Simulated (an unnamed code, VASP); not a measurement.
## One calculation of TlBr, two programs

```xyz
2
Lattice="0.0000 3.4600 3.4600 3.4600 0.0000 3.4600 3.4600 3.4600 0.0000" Properties=species:S:1:pos:R:3 pbc="T T T"
Tl    0.0000    0.0000    0.0000
Br    3.4600    3.4600    3.4600
```

The cell comes from a database or a generator and needn't be the stable form of this composition.

Alike in both runs: task single point; functional PBE; k mesh 4 × 4 × 4; occupations gaussian, width 0.05 eV; no spin polarisation.

|  | VASP | unnamed code |
| --- | --- | --- |
| version | VASP 6.6.1 | unnamed code |
| potentials or method | VASP PAW PBE potentials, release 64 (Tl_d, Br) | scalar-relativistic, plane waves, PAW |
| plane-wave cutoff (eV) | 520 | 420 |
| valence electrons in the cell | 20 | 20 |

The unnamed code gave:

```
gap on the k mesh at the Fermi level (eV) : 2.48
least direct gap on the mesh (eV)         : 2.48
pressure (GPa)                            : -0.9
```

What did VASP give for the same quantities?

gap on the k mesh at the Fermi level (eV): 2.49; least direct gap on the mesh (eV): 2.49; pressure (GPa): -0.9.

With one functional, cell and mesh, what is left measures potentials, basis and numerics.

Caveats: spin-orbit coupling is left out, which as a rule narrows the gap of such compounds by several tenths of an eV. A k mesh can miss the band edges. PBE gaps usually lie below the measured ones, often by a third to a half.

How long it took:

- unnamed code: 1.8 s of wall time on 1 thread of an Arm Neoverse N1, started by `dft run input.yaml --threads 1 --pin off --max-ram 1228MiB --backend cpu --events-out ev --progress --plain --runs-dir out`.

Each time is that of a single run on a shared host, so it is rough. A run may also have computed things that aren't shown. The unnamed code was a development build. These times show the scale of the cost.
